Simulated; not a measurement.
Set up this calculation, as the native input.

- Task: relaxation of cell and atoms
- Functional: PBE
- Potentials or basis: built-in PAW
- Cutoff: 420 eV (not typed: the program's choice for these potentials)
- k mesh: 9 × 9 × 9
- Occupations: fermi-dirac, width 0.05 eV
- Spin: no spin polarisation

The system is PtRh.

```
Rh Pt
1.0
     0.00000    2.43486    2.43486
     2.43486    0.00000    2.43486
     2.43486    2.43486    0.00000
Rh Pt
1 1
Cartesian
  2.4349 2.4349 2.4349
  0.0000 0.0000 0.0000
```

The cell was built by a generator and needn't be a form met in nature.

These files were run (other wordings do the same):

input.yaml

```yaml
crystal:
  lattice:
    - [0.0, 2.43485544, 2.43485544]
    - [2.43485544, 0.0, 2.43485544]
    - [2.43485544, 2.43485544, 0.0]
  atoms:
    - { symbol: Rh, position: [0.5, 0.5, 0.5] }
    - { symbol: Pt, position: [0.0, 0.0, 0.0] }
hamiltonian:
  xc: pbe
  pseudopotentials: { kind: paw }
kpoints:
  mp_grid: { grid: [9, 9, 9] }
scf:
  occupations: { method: fermi_dirac, width: 0.05 }
output:
  forces: true
  stress: true
  eigenvalues: true
relax:
  f_tol: 0.01
  max_steps: 40
  cell: { stress_tol: 0.05 }
```

Potentials or basis: built-in PAW.

Launch:

```bash
$ dft run input.yaml --threads 2 --pin off --max-ram 5632MiB --backend cpu --events-out ev --progress --plain --runs-dir out
```

Results of the run:

The relaxed volume is 17.26 Å³/atom. The relaxed cell is a = 3.655 Å, b = 3.655 Å, c = 3.655 Å, α = 60.00°, β = 60.00°, γ = 60.00°, the space group after relaxing (to 0.05 Å) is Fm-3m (No. 225) and the energy gained by relaxing is 381.6 meV/atom. The ionic steps are 8, the pressure after relaxing is 0.0 GPa and the band gap on the k mesh is none (metal or under the smearing width).

Caveat: the volume moved by over 15 %; the plane-wave basis is chosen anew once the cell has moved, so the energies of steps on either side of that aren't comparable.

It took 5.5 s on 2 threads of Arm Neoverse V2 (shared host), peak memory 0.32 GiB.
